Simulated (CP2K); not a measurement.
The system is TePt.

```xyz
2
Lattice="3.5592 0.0000 0.0000 0.0000 3.5592 0.0000 0.0000 0.0000 3.5592" Properties=species:S:1:pos:R:3 pbc="T T T"
Pt    0.0000    0.0000    0.0000
Te    1.7796    1.7796    1.7796
```

Measurements of this composition are mostly on another form, of space group No. 166.

Base run:

```yaml
Program: CP2K 2026.2
Functional: BEEF-vdW
Potentials_or_basis: POTENTIAL_UZH Pt GTH-PBE-q18, Te GTH-PBE-q6; TZVP-MOLOPT-PBE-GTH basis
Density_cutoff: 9184 eV
k_mesh: 8 × 8 × 8
Occupations: fermi-dirac, width 0.05 eV
Spin: no spin polarisation
```

Its results: band gap on the k mesh none (metal or under the smearing width); pressure -5.4 GPa.

**Question.** After a change of settings the same cell gave: band gap on the k mesh none (metal or under the smearing width); pressure 4.0 GPa. Which change was it?
A. functional from BEEF-vdW to LDA
B. functional from BEEF-vdW to vdW-DF2
C. functional from BEEF-vdW to PBE
D. functional from BEEF-vdW to SCAN

**Answer.** B.

Caveats: the potentials were made for another functional, which shifts forces and pressure; the basis of atomic orbitals isn't converged, which shifts pressures, moduli and gaps.

Timing: 7 timed runs behind this (inputs of 2 atoms) took 19 to 39 s of wall time each (median 21 s), on one thread of Arm Neoverse V2. For example: LDA single point, 19 s; PBE single point, 20 s; BEEF-vdW single point, 22 s; SCAN single point, 39 s. The times give a sense of scale, and aren't a controlled comparison. The hosts were shared, so the times are rough.
